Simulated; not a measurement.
**Polymorphs of Zr2SeS2**

Level of theory: DFT PBE, scalar-relativistic, plane waves, PAW. All cells share a 420 eV cutoff and Γ-centred k meshes spaced at most about 0.3 Å⁻¹ (about 0.25 or finer for metals, 2π included). Spin is collinear in cells that carry moments; the others ran without spin or lost their moments.

Formation energies are uncorrected and refer to the elements' standard structures at the same level.

All energies are static (0 K, no zero-point motion). Larger cells and other orderings weren't all tried, so the list isn't exhaustive. Weakly bound directions are ill-defined at this level, which has no dispersion term (P-6m2 at 23.3 Å³/atom), and this can change margins and order among such cells. The reference forms of S and Se are held partly by dispersion forces, which this level lacks. The magnetic state reached may not be the lowest.

Invented guesses were relaxed alike, and ends that match in structure, energy and magnetic state were merged. ΔE counts from the first row. Coordination counts S or Se atoms around Zr (for each partner element, those within 1.25 times its shortest distance or 1.15 times the sum of covalent radii, where it is the nearest in units of that sum or under 1.3; a plus sign parts groups by distance over the sum of covalent radii). The ends were matched against large subsets of the Crystallography Open Database and the Materials Project, so a missing match doesn't prove that a structure is unreported.

| # | reached from | type and space group | atoms | Å³/atom | coordination | ΔE (meV/atom) | gap on mesh (eV) | moments | in databases | checks |
| --- | --- | --- | --- | --- | --- | --- | --- | --- | --- | --- |
| 1 | random cell | P-6m2 (No. 187) | 5 | 23.3 | Zr 6 | 0 | 0.00 | none | no match | no imaginary mode on a 2×2×1 q mesh |
| 2 | YbMn2Sb2 type (P-3m1) | P-3m1 (No. 164) | 5 | 21.2 | Zr 4+3 | 163 | 0.00 | none | no match | - |
| 3 | SrFe2As2 type (I4/mmm) | I4/mmm (No. 139) | 5 | 21.2 | Zr 4+4 | 199 | 0.00 | none | no match | - |
| 4 | Sr2ZnAs2 type (P-6m2) | P-6m2 (No. 187) | 5 | 20.7 | Zr 9 | 886 | 0.00 | none | no match | - |
| 5 | random cell | P4/mmm (No. 123) | 5 | 23.7 | Zr 2+8 | 1591 | 0.00 | none | no match | - |
| 6 | random cell | P6/mmm (No. 191) | 5 | 26.9 | Zr 2 | 1669 | 0.00 | parallel, 0.6 μB | no match | - |

The lowest: Space group P-6m2 (No. 187), hexagonal, a = 3.593 Å, c = 10.437 Å. Around Zr lie 3 S at 2.53 Å and 3 Se at 2.83 Å; Se is surrounded by 6 Zr at 2.83 Å, 2 S at 3.37 Å and 6 Se at 3.59 Å; around S lie 3 Zr at 2.53 Å and 1 Se at 3.37 Å. Its energy over the elements is −1.40 eV/atom. Whether it is stable depends on the other phases of the system, which aren't compared here. An observed structure of this formula, if there is one, may be missing.

```yaml
crystal:
  lattice:
    - [3.59307, 0.00000, 0.00000]
    - [-1.79654, 3.11169, 0.00000]
    - [0.00000, 0.00000, 10.43744]
  atoms:
    - { symbol: Zr, position: [0.66667, 0.33333, 0.18385] }
    - { symbol: Zr, position: [0.66667, 0.33333, 0.81615] }
    - { symbol: Se, position: [0.00000, 0.00000, 0.00000] }
    - { symbol: S, position: [0.00000, 0.00000, 0.32324] }
    - { symbol: S, position: [0.00000, 0.00000, 0.67676] }
```

The second: Space group P-3m1 (No. 164), trigonal, a = 4.358 Å, c = 6.441 Å. Around Zr lie 4 S at 2.53–2.54 Å and 3 Se at 3.10 Å; Se is surrounded by 6 Zr at 3.10 Å and 6 S at 3.27 Å; S is surrounded by 4 Zr at 2.53–2.54 Å and 3 Se at 3.27 Å. Counting S or Se atoms around Zr, the first has Zr 6 and the second has Zr 4+3. Shaken at random and relaxed again, row 1 came back. Cells without such a test can be saddle points.

```
Zr Se S
1.0
     4.35809    0.00000    0.00000
    -2.17905    3.77422    0.00000
     0.00000    0.00000    6.44136
Zr Se S
2 1 2
Direct
  0.33333 0.66667 0.71830
  0.66667 0.33333 0.28169
  0.00000 0.00000 0.00000
  0.33333 0.66667 0.32449
  0.66667 0.33333 0.67551
```

Some structure types and database cells were kept out of the candidates from the start, so a known form may be missing.
